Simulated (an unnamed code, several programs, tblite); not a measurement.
Energy against volume for LaSb, NiAs type, at fixed shape and fractional coordinates, computed by several methods (PBE and r2SCAN, where shown, with plane waves in the unnamed code); the cell shown is that of r2SCAN. With free coordinates or axes held, a curve is too stiff, and on another method's shape its minimum isn't the method's own volume. The symmetry is P6_3/mmc (No. 194, hexagonal); a = 4.581 Å, c = 8.031 Å in the conventional setting, 36.49 Å³ an atom. La is surrounded by 6 Sb at 3.32 Å; Sb is surrounded by 6 La at 3.32 Å. The structure was generated, not taken from experiment, and needn't be the ground state; spin polarisation is off. Energies count from each curve's lowest point; fits are third-order Birch-Murnaghan.

```cif
data_structure
_symmetry_space_group_name_H-M 'P6_3/mmc'
_symmetry_Int_Tables_number 194
_cell_length_a 4.5812
_cell_length_b 4.5812
_cell_length_c 8.0312
_cell_angle_alpha 90.000
_cell_angle_beta 90.000
_cell_angle_gamma 120.000
_cell_volume 145.97
loop_
_atom_site_label
_atom_site_type_symbol
_atom_site_symmetry_multiplicity
_atom_site_Wyckoff_symbol
_atom_site_fract_x
_atom_site_fract_y
_atom_site_fract_z
_atom_site_occupancy
La1 La 2 a 0.00000 0.00000 0.00000 1
Sb1 Sb 2 c 0.33333 0.66667 0.25000 1
```

GFN1-xTB (tblite), on the shape of the cell shown, as a cluster of 36 atoms at the zone centre:
```tsv
V (Å³/atom)	E (meV/atom)
32.114	0.00
34.303	182.96
36.493	351.10
38.683	508.64
40.872	658.39
```
The lowest point is an end point, so the minimum isn't bracketed.

light PBE (260 eV, its own mesh), on the shape of the cell shown:
```csv
V (Å³/atom),E (meV/atom)
33.574,28.41
35.033,0.00
36.493,3.92
37.953,2.76
39.413,21.15
40.872,56.34
```
The points scatter about a smooth fit, as a low cutoff and a light mesh can make them, so no fit is quoted.

r2SCAN, on the shape of its own relaxed cell:
```tsv
V (Å³/atom)	E (meV/atom)
34.303	24.46
35.398	5.79
36.493	0.00
37.588	5.20
38.683	19.77
```
V₀ = 36.49 Å³ an atom and B₀ = 53 GPa.

PBE, on the shape of its own relaxed cell:
```tsv
V (Å³/atom)	E (meV/atom)
34.227	22.61
35.319	5.33
36.412	0.00
37.504	4.91
38.596	18.67
```
V₀ = 36.41 Å³ an atom and B₀ = 50 GPa.

Wall time of the runs, where recorded: PBE single point in the unnamed code (11 runs, 4 atoms), 0.73 to 3.7 s each on 2 threads; r2SCAN single point in the unnamed code (5 runs, 4 atoms), 7.8 to 8.2 s each on 2 threads. They ran on Arm Neoverse V1. Each time covers all that its run computed. The hosts were shared with other jobs. The unnamed code was a development build.
